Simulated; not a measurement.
## Guessed and relaxed cells of Fe2As

The guess for Fe2As was made by a generator: species swapped into a database cell of Mn2As (P4/nmm, No. 129), with Fe on the Mn sites. Its size is a rough estimate.

start.cif

```cif
data_structure
_symmetry_space_group_name_H-M 'P 1'
_symmetry_Int_Tables_number 1
_cell_length_a 3.6871
_cell_length_b 3.6871
_cell_length_c 6.1416
_cell_angle_alpha 90.000
_cell_angle_beta 90.000
_cell_angle_gamma 90.000
_cell_volume 83.49
loop_
_atom_site_label
_atom_site_type_symbol
_atom_site_fract_x
_atom_site_fract_y
_atom_site_fract_z
_atom_site_occupancy
Fe1 Fe 0.00000 0.00000 0.00000 1
Fe2 Fe 0.50000 0.50000 0.00000 1
Fe3 Fe 0.50000 0.00000 0.67000 1
Fe4 Fe 0.00000 0.50000 0.33000 1
As1 As 0.50000 0.00000 0.26500 1
As2 As 0.00000 0.50000 0.73500 1
```

Computed with DFT PBE, scalar-relativistic, plane waves, PAW. Cutoff 420 eV, Gaussian smearing, Γ-centred meshes. Cell and atoms relax first on a coarse mesh, the cell is then made exact in the group found at 0.06 to 0.08 Å, and last on a converged mesh; the steps can't lower the symmetry of their start. Collinear spin, starting moments Fe 4.0 (×4) μB.

end.cif

```cif
data_structure
_symmetry_space_group_name_H-M 'P 1'
_symmetry_Int_Tables_number 1
_cell_length_a 3.6717
_cell_length_b 3.6717
_cell_length_c 5.7701
_cell_angle_alpha 90.000
_cell_angle_beta 90.000
_cell_angle_gamma 90.000
_cell_volume 77.79
loop_
_atom_site_label
_atom_site_type_symbol
_atom_site_fract_x
_atom_site_fract_y
_atom_site_fract_z
_atom_site_occupancy
Fe1 Fe 0.00000 0.00000 0.00000 1
Fe2 Fe 0.50000 0.50000 0.00000 1
Fe3 Fe 0.50000 0.00000 0.68507 1
Fe4 Fe 0.00000 0.50000 0.31493 1
As1 As 0.50000 0.00000 0.26499 1
As2 As 0.00000 0.50000 0.73501 1
```

The symmetry stays P4/nmm (No. 129). The end has the Cu2Sb type. The volume per atom shrinks by 6.8 %, from 13.9 to 13.0 Å³. The shortest distance goes from 2.46 Å (Fe–As) to 2.39 Å (Fe–As).

- Volume per atom: 12.96 Å³
- Density: 7.97 g/cm³
- Formation energy: −0.06 eV/atom
- Gap on the 8×8×6 mesh of the 6-atom cell: 0 eV (a metal)
- Net moment per atom: 1.08 μB
- Moment by site: Fe 0.8 (×2), 2.5 (×2) μB

The zero of energy is the elements' standard structures at the same level; no fitted shifts are applied. It lies below the elements, which doesn't yet make it stable against other compounds or structures.

The last run used collinear spin and Gaussian smearing of 0.10 eV. The reference form of As is held partly by dispersion forces, which this level lacks. The magnetic state reached may not be the lowest. A structure relaxed within its symmetry needn't be a true minimum. Site moments count only spheres around the atoms; the net moment includes the space between them.

Of two of the runs behind this (PBE cell relaxation; inputs of 6 atoms), the shorter took 2.2 min of wall time and the longer 7.4 min, on one thread of Intel Xeon at 2.7 GHz. Launch command: `dft run input.yaml --threads 1 --pin off --max-ram 2560MiB --backend cpu --events-out ev --progress --plain --runs-dir out`. The hosts were shared with other jobs. The program was a development build.
